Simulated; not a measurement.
## Relaxing magnesium (fcc)

Computed with an electronic-structure code, DFT, RPBE, plane waves (420 eV) with PAW, scalar-relativistic. The PAW files were generated under PBE, with cores re-solved for the functional.

k-point mesh 12×12×12, Fermi-Dirac smearing 0.1 eV, no spin polarisation. Cell and atoms relax.

Starting structure:

```cif
data_structure
_symmetry_space_group_name_H-M 'P 1'
_symmetry_Int_Tables_number 1
_cell_length_a 3.2031
_cell_length_b 3.2031
_cell_length_c 3.2031
_cell_angle_alpha 60.000
_cell_angle_beta 60.000
_cell_angle_gamma 60.000
_cell_volume 23.24
loop_
_atom_site_label
_atom_site_type_symbol
_atom_site_fract_x
_atom_site_fract_y
_atom_site_fract_z
_atom_site_occupancy
Mg1 Mg 0.00000 0.00000 0.00000 1
```

What cell does the relaxation end in?

Fm-3m with a = 4.572 Å; 23.89 Å³ per atom against 23.24 at the start (2.8 %).

How much energy does the relaxation gain?

2.0 meV per atom.

Path of the relaxation (the plane waves are chosen anew near the end, which can shift the energy a little):

| step | E − E(final) (meV/atom) | V (Å³/atom) | P (GPa) | max force (eV/Å) |
| --- | --- | --- | --- | --- |
| 0 | 1.96 | 23.237 | 0.98 | 0.000 |
| 1 | 0.16 | 23.714 | 0.26 | 0.000 |
| 2 | 0.02 | 23.888 | 0.01 | 0.000 |
| 3 | 0.00 | 23.888 | 0.01 | 0.000 |

Timing: the RPBE relaxation behind this needed 2.4 s of wall time on 2 threads of Arm Neoverse V1. Launch command: `dft run input.yaml --threads 2 --pin off --max-ram 5120MiB --backend cpu --events-out ev --progress --plain --runs-dir out`. The host was shared, and the program was a development build.
